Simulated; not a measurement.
**SrTa2O5 (Cmmm)**

These are results of an electronic-structure code, DFT PBE, scalar-relativistic, plane waves, PAW, not measurements.

Cutoff 420 eV; k points 8×8×8 on the computed 8-atom cell (Γ-centred); Gaussian smearing, width 0.10 eV; no spin polarisation.

The structure is relaxed at this level of theory with its symmetry kept, and needn't be the ground state of this composition.

```cif
data_structure
_symmetry_space_group_name_H-M 'Cmmm'
_symmetry_Int_Tables_number 65
_cell_length_a 4.1358
_cell_length_b 12.2890
_cell_length_c 3.9752
_cell_angle_alpha 90.000
_cell_angle_beta 90.000
_cell_angle_gamma 90.000
_cell_volume 202.04
loop_
_atom_site_label
_atom_site_type_symbol
_atom_site_symmetry_multiplicity
_atom_site_Wyckoff_symbol
_atom_site_fract_x
_atom_site_fract_y
_atom_site_fract_z
_atom_site_occupancy
Sr1 Sr 2 b 0.50000 0.00000 0.00000 1
Ta1 Ta 4 j 0.50000 0.33425 0.50000 1
O1 O 4 i 0.50000 0.34250 0.00000 1
O2 O 2 d 0.00000 0.00000 0.50000 1
O3 O 4 j 0.50000 0.15652 0.50000 1
```

Formation energy from the elements' standard states (uncorrected)?

-2.779 eV/atom.

Kohn–Sham band gap?

none (metal).

Density of states at the Fermi level?

1.4 states/eV per cell.

Orbital (Löwdin) character within 0.5 eV of the Fermi level?

Ta 5d 79 %, O 2p 17 %.

Bulk modulus?

194 GPa.

Its pressure derivative?

4.4.

Bader charge by site (e)?

Sr (1 in the cell) 1.61, Ta (2 in the cell) 2.45, O (2 in the cell) -1.26, O (1 in the cell) -1.33, O (2 in the cell) -1.33.

Spin-orbit coupling is left out, which matters for the bands of heavy elements.

The cell was found from a proposed guess, not taken from experiment. Löwdin shares on free-atom orbitals overweight diffuse shells.

Wall times, where recorded: PBE cell relaxation (2 runs, 8 to 16 atoms), 1.9 to 2.9 min each; PBE single point (8 atoms), 3.5 min. They ran on one thread of Arm Neoverse V1. Launch command: `dft run input.yaml --threads 1 --pin off --max-ram 2560MiB --backend cpu --events-out ev --progress --plain --runs-dir out`. This isn't a like-for-like benchmark. The hosts were shared, so the times are rough. The program was a development build.
